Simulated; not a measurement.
These are results of an electronic-structure code, DFT PBE, scalar-relativistic, plane waves, PAW, not measurements. Settings: cutoff 420 eV, Γ-centred meshes spaced at most about 0.3 Å⁻¹, and about 0.25 Å⁻¹ or finer for metals (2π included), Gaussian smearing. Collinear spin in cells that started with moments and kept them past the coarse steps, no spin elsewhere.

These are static total energies at zero pressure. All come from trial cells, and lower structures may exist.

Problem. Order these relaxed structures of CrTe₃ by energy, lowest first, with the energy over the lowest of them.
A.

```
Cr Te
1.0
     6.40575    0.00000    0.00000
    -3.20288    5.54754    0.00000
     0.00000    0.00000    3.27363
Cr Te
1 3
Direct
  0.00000 0.00000 0.00000
  0.50000 0.00000 0.00000
  0.00000 0.50000 0.00000
  0.50000 0.50000 0.00000
```

B.

```
Cr Te
1.0
     3.24150    0.00000    0.00000
     0.00000    3.24150    0.00000
     0.00000    0.00000   10.64043
Cr Te
1 3
Direct
  0.00000 0.00000 0.00000
  0.00000 0.00000 0.50000
  0.50000 0.50000 0.15953
  0.50000 0.50000 0.84047
```

C.

```
Cr Te
1.0
     5.32887    0.00000    0.00000
     0.00000    5.32887    0.00000
     0.00000    0.00000    3.64672
Cr Te
1 3
Direct
  0.00000 0.00000 0.00000
  0.50000 0.50000 0.00000
  0.00000 0.50000 0.50000
  0.50000 0.00000 0.50000
```

D.

```
Cr Te
1.0
     5.23618    0.00000    0.00000
    -2.61809    4.53466    0.00000
     0.00000    0.00000    5.12899
Cr Te
1 3
Cartesian
  0.0000 0.0000 0.0000
  0.0000 0.0000 2.5645
  0.0000 3.0231 0.0000
  2.6181 1.5116 0.0000
```

Solution. B (0 meV/atom), D (240 meV/atom), C (270 meV/atom), A (356 meV/atom). Forms: B P4/mmm, moments up to 2.7 μB; D anti-Li3N type, P6/mmm, moments up to 2.7 μB; C Cr and Te ordered on bcc sites, P4/mmm, moments up to 4.1 μB; A P6/mmm, moments up to 4.3 μB. Counting Te atoms around Cr (those within 1.25 times the shortest such distance or 1.15 times the sum of covalent radii; a plus sign parts nearer from farther groups): B has Cr 8; D has Cr 2+6; C has Cr 8+4; A has Cr 6. D holds Te–Te nets (shortest 3.02 Å) (bonds between like non-metal atoms; other contacts aren't counted). Even the lowest lies +0.16 eV/atom against the elements.

No dispersion correction is applied, so the spacing and binding between layers, chains or molecules are poorly described (P4/mmm at 28.0 Å³/atom), and this can change margins and order among such cells. These runs have no spin–orbit coupling, which can matter for Te. Another magnetic order may lie lower. Cells relaxed within their symmetry can be saddle points. Some candidate types were left out of the draw beforehand, so a known form may be missing.

Cost: 4 of the runs behind this (PBE cell relaxation; inputs of 4 atoms) needed 2.5 to 6.8 min of wall time each, on one thread of Arm Neoverse V2. Launch command: `dft run input.yaml --threads 1 --pin off --max-ram 2560MiB --backend cpu --events-out ev --progress --plain --runs-dir out`. The hosts were shared, and the program was a development build.
